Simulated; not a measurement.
# AuCu3-type LaPb₃

**The experiment.** The Crystallography Open Database holds a cell as deposited of cubic LaPb3 (space group Pm-3m), temperature not stated (1968): a = 4.906 Å, 29.52 Å³/atom.

Computed with an electronic-structure code (plane waves, PAW, 500 eV cutoff): r²SCAN, scalar-relativistic, no spin polarisation, 8×8×8 k-mesh, Gaussian smearing of 0.05 eV; PAW files: the program's generated set soft_2.

```
La Pb
1.0
     4.94888    0.00000    0.00000
     0.00000    4.94888    0.00000
     0.00000    0.00000    4.94888
La Pb
1 3
Direct
  0.00000 0.00000 0.00000
  0.00000 0.50000 0.50000
  0.50000 0.50000 0.00000
  0.50000 0.00000 0.50000
```

The start was a prototype's sites filled with these elements; the Crystallography Open Database holds the compound in this structure.

The cell above was scaled in volume, its shape and atoms being fixed by the lattice's symmetry. Energies are counted from the cell above.

The cell is relaxed to zero pressure at this level.

| V (Å³/atom) | ΔE (meV/atom) | P from the stress (GPa) |
| --- | --- | --- |
| 29.089 | 8.56 | 2.34 |
| 29.695 | 2.07 | 1.11 |
| 30.301 | 0.00 | 0.00 |
| 30.907 | 1.90 | -0.99 |
| 31.513 | 7.35 | -1.87 |
| 32.422 | 21.38 | -3.03 |

Task: Do the energies and the pressures agree? Compare −ΔE/ΔV between neighbouring points (1 meV/Å³ = 0.1602 GPa) with the mean of their pressures.

Result: 
```json
{"interval (Å³/atom)": "29.09 to 29.70", "−ΔE/ΔV (GPa)": "1.7", "mean P (GPa)": "1.7"}
{"interval (Å³/atom)": "29.70 to 30.30", "−ΔE/ΔV (GPa)": "0.5", "mean P (GPa)": "0.6"}
{"interval (Å³/atom)": "30.30 to 30.91", "−ΔE/ΔV (GPa)": "-0.5", "mean P (GPa)": "-0.5"}
{"interval (Å³/atom)": "30.91 to 31.51", "−ΔE/ΔV (GPa)": "-1.4", "mean P (GPa)": "-1.4"}
{"interval (Å³/atom)": "31.51 to 32.42", "−ΔE/ΔV (GPa)": "-2.5", "mean P (GPa)": "-2.5"}
```
They differ by 0.02 GPa at most.

Task: What do the two routes give for V0, B0 and B0′?

Result: A third-order Birch–Murnaghan fit of the energies: V0 = 30.30 Å³/atom, B0 = 52 GPa, B0′ = 4.5. A polynomial of P in ln V, with B = −dP/d ln V at P = 0: V0 = 30.30 Å³/atom, B0 = 52 GPa, B0′ = 4.5.

B0·V0 = 52.3 GPa × 30.30 Å³ = 9.90 eV/atom sets the scale: near the minimum ΔE ≈ ½ B0 V0 x², with x = V/V0 − 1, and a pressure of 0.5 GPa squeezes the volume by about 1 %. At the ends of the curve: x = −4.0 % predicts 7.9 meV/atom and the run gives 8.6; x = +7.0 % predicts 24.2 meV/atom and the run gives 21.4. Compression costs more and expansion less than the parabola says, since the crystal stiffens as it shrinks; B0′ measures that.

**Against experiment.** r²SCAN gives 4.949 Å and 30.30 Å³/atom, +2.6 % in volume (+0.9 % in length) from the database's cell. The static lattice lacks zero-point motion and thermal expansion, roughly 0.8 to 2.0 % in volume at 300 K (room temperature assumed) by Grüneisen's rule, γ·3k_BT/(B0·V0) with γ of 1 to 2.5, so this level's own overestimate is larger than the figure, nearer 3.4 to 4.6 %. Spin–orbit coupling, left out, also moves the volume of such heavy elements' compounds.

For elements this heavy, spin–orbit coupling would shift levels and gaps; it isn't included here. The run is a metal.

Timing: 6 of the runs behind this (r2SCAN single point; inputs of 4 atoms) took 8.7 to 40 s of wall time each (median 9.8 s), on 4 threads of Intel Xeon Platinum 8259CL (Skylake/Cascade Lake). Launch command: `dft run input.yaml --threads 4 --pin off --max-ram 7168MiB --backend cpu --events-out ev --progress --plain --runs-dir out`. The hosts were shared with other jobs. The program was a development build.
